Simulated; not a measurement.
The calculation used DFT PBE, scalar-relativistic, plane waves, PAW. Settings: cutoff 420 eV, Γ-centred meshes spaced at most about 0.3 Å⁻¹, and about 0.25 Å⁻¹ or finer for metals (2π included), Gaussian smearing. No spin polarisation in the final relaxations.

These are static total energies at zero pressure.

Compare these two cells of ZrTi₂N₃, each relaxed at this level.

A.

```yaml
crystal:
  lattice:
    - [3.09160, 0.00000, 0.00000]
    - [-1.54580, 2.67740, 0.00000]
    - [0.00000, 0.00000, 7.56348]
  atoms:
    - { symbol: Zr, position: [0.00000, 0.00000, 0.00000] }
    - { symbol: Ti, position: [0.33333, 0.66667, 0.65861] }
    - { symbol: Ti, position: [0.66667, 0.33333, 0.34139] }
    - { symbol: N, position: [0.66667, 0.33333, 0.81716] }
    - { symbol: N, position: [0.00000, 0.00000, 0.50000] }
    - { symbol: N, position: [0.33333, 0.66667, 0.18284] }
```

B.

```yaml
crystal:
  lattice:
    - [3.02977, 0.00000, 0.00000]
    - [-1.51489, 2.62386, 0.00000]
    - [0.00000, 0.00000, 15.77644]
  atoms:
    - { symbol: Zr, position: [0.33333, 0.66667, 0.25000] }
    - { symbol: Zr, position: [0.66667, 0.33333, 0.75000] }
    - { symbol: Ti, position: [0.33333, 0.66667, 0.91967] }
    - { symbol: Ti, position: [0.33333, 0.66667, 0.58033] }
    - { symbol: Ti, position: [0.66667, 0.33333, 0.08033] }
    - { symbol: Ti, position: [0.66667, 0.33333, 0.41967] }
    - { symbol: N, position: [0.00000, 0.00000, 0.83947] }
    - { symbol: N, position: [0.00000, 0.00000, 0.16053] }
    - { symbol: N, position: [0.00000, 0.00000, 0.50000] }
    - { symbol: N, position: [0.00000, 0.00000, 0.00000] }
    - { symbol: N, position: [0.00000, 0.00000, 0.33947] }
    - { symbol: N, position: [0.00000, 0.00000, 0.66053] }
```

Question: Which form is favoured at zero pressure, and by what margin per atom?

Answer: A is lower, by 101 meV/atom. A has Zr and Ti ordered on rock salt sites, space group P-3m1 (No. 164), 10.4 Å³/atom and no gap on its mesh; B has space group P6_3/mmc (No. 194), 10.5 Å³/atom and no gap. In A, Zr has 6 N at 2.26 Å, 6 Zr at 3.09 Å and 6 Ti at 3.14 Å; Ti has 6 N at 2.15 Å, 9 Ti at 2.99–3.09 Å and 3 Zr at 3.14 Å; around N on a site of symmetry 3m lie 3 Ti at 2.15 Å and 3 Zr at 2.26 Å; 1 more site not described. In B, Zr is surrounded by 6 N at 2.25 Å, 6 Zr at 3.03 Å and 6 Ti at 3.20 Å; Ti has 6 N at 2.16 Å, 9 Ti at 3.03–3.08 Å and 3 Zr at 3.20 Å; around N on a site of symmetry 3m lie 3 Ti at 2.16 Å, 3 Zr at 2.25 Å and 1 N at 2.53 Å; 1 more site not described. Both come from invented guesses.

With atoms moved at random, P-3m1 came back. Other cells relaxed within their symmetry can be saddle points.

Of two of the runs behind this (PBE cell relaxation; inputs of 6 to 12 atoms), the shorter needed 90 s of wall time and the longer 2 min, on one thread of Intel Xeon Platinum 8375C (Ice Lake). Launch command: `dft run input.yaml --threads 1 --pin off --max-ram 2560MiB --backend cpu --events-out ev --progress --plain --runs-dir out`. The hosts were shared, and the program was a development build.
